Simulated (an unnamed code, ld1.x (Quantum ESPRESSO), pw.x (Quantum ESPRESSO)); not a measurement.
From atom to crystal: RRKJ potential for tantalum

* Element: tantalum (Ta)
* Generator: ld1.x (Quantum ESPRESSO) 7.5
* Type: norm-conserving RRKJ (Kleinman–Bylander form)
* Functional: PBEsol
* Relativity: scalar-relativistic
* Frozen core: [Kr] 4d10 4f14 5s2
* Valence charge: 11
* Reference configuration: 5p6 5d3 6s0 6p0 (charge +2)
* Partial waves: 5p (bound): rc 1.95 bohr; 5d (bound): rc 2.55 bohr; 6s (bound, empty): rc 2.35 bohr
* Local potential: the s channel
* Core correction: none
* rho0: 0.02

Crystal test: diamond Ta in pw.x 7.5, no spin, 8³ k-points, Fermi–Dirac smearing 0.01 Ry, cutoffs 50/200 Ry. The reference is all-electron LAPW (unnamed code) with the same functional, mesh and smearing; V0 and B0 come from Birch–Murnaghan fits to the pressures at five volumes. Errors are pseudo minus all-electron; Δ is the rms difference of the E(V) curves that follow from these fits, minima aligned, over ±6 % about the mean V0. Mesh and smearing are coarse, so the numbers serve the comparison and aren't converged zero-temperature values; the lattice is a test structure that the element need not adopt.

| V (Å³/atom) | P all-electron (GPa) | P pseudo (GPa) |
| --- | --- | --- |
| 25.755 | 4.05 | 11.63 |
| 26.432 | 1.87 | 8.78 |
| 27.110 | -0.09 | 6.24 |
| 27.788 | -1.84 | 4.00 |
| 28.465 | -3.42 | 2.01 |

All-electron: a0 = 6.006 Å (V0 = 27.08 Å³/atom), B0 = 74.4 GPa.

Pseudopotential: mean pressure error (GPa): +6.42. The pressure does not cross zero within the volumes sampled, so no fit is given. This is a poor potential for the solid.

**Question.** At the middle volume, how do free energy and pressure move when the wave cutoff is lowered (ecutrho kept at four times it)?

**Answer.**

```tsv
cutoff (Ry)	shift of F (meV/atom)	shift of P (GPa)
22	+141.6	-3.51
30	+55.1	-1.06
40	+2.6	-0.09
```

The run at the middle volume (29 k-points, 10 iterations) took about 23 s on one core of a shared host (Intel(R) Xeon(R) Platinum 8259CL CPU @ 2.50GHz, 96 threads, 755 GiB, load 40).
